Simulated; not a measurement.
The calculation used an electronic-structure code, DFT PBE, scalar-relativistic, plane waves, PAW. Settings: cutoff 420 eV, Γ-centred meshes spaced at most about 0.3 Å⁻¹, and about 0.25 Å⁻¹ or finer for metals (2π included), Gaussian smearing. No spin polarisation.

Temperature and zero-point effects are left out.

Two relaxed structures of Ca3SiS:

A.

Space group Pm-3m (No. 221). a = 5.233 Å, b = 5.233 Å, c = 5.233 Å, α = 90.00°, β = 90.00°, γ = 90.00°
| atom | site | symmetry | x | y | z |
| --- | --- | --- | --- | --- | --- |
| Ca | 3c | 4/mm.m | 0.5000 | 0.0000 | 0.5000 |
| Si | 1a | m-3m | 0.0000 | 0.0000 | 0.0000 |
| S | 1b | m-3m | 0.5000 | 0.5000 | 0.5000 |

B.

Space group Pm-3m (No. 221). a = 5.511 Å, b = 5.511 Å, c = 5.511 Å, α = 90.00°, β = 90.00°, γ = 90.00°
```tsv
atom	site	symmetry	x	y	z
Ca	3d	4/mm.m	0.5000	0.0000	0.0000
Si	1a	m-3m	0.0000	0.0000	0.0000
S	1b	m-3m	0.5000	0.5000	0.5000
```

**Question.** Which arrangement of the elements on these sites is preferred, and by what margin?

**Answer.** A is lower, by 0.34 eV/atom. The two share one framework of sites and differ in which element sits where. A has the antiperovskite type, space group Pm-3m (No. 221), 28.7 Å³/atom and a gap of 0.13 eV on its mesh; B has the antiperovskite type, space group Pm-3m (No. 221), 33.5 Å³/atom and no gap. Counting S or Si atoms around Ca (for each partner element, those within 1.25 times its shortest distance or 1.15 times the sum of covalent radii, where it is the nearest in units of that sum or under 1.3; a plus sign parts groups by distance over the sum of covalent radii), A has Ca 2+4 and B has Ca 2. The denser one is the lower, and pressure would at first widen the difference. In A, around Ca lie 2 S at 2.62 Å, 4 Si at 3.70 Å and 8 Ca at 3.70 Å; Si is surrounded by 12 Ca at 3.70 Å; S has 6 Ca at 2.62 Å. In B, around Ca lie 2 Si at 2.76 Å, 4 S at 3.90 Å and 8 Ca at 3.90 Å; Si has 6 Ca at 2.76 Å; around S lie 12 Ca at 3.90 Å. Both come from invented guesses. Shaken at random and relaxed again, A falls into a cell with space group Pm (No. 6), 21 meV/atom lower and the lowest form computed, so it is a saddle point or a shallow minimum.

Kohn–Sham gaps at this level usually fall short of measured ones. The zero gap of Pm-3m at 33.5 Å³/atom may come from the functional, which often closes small gaps.
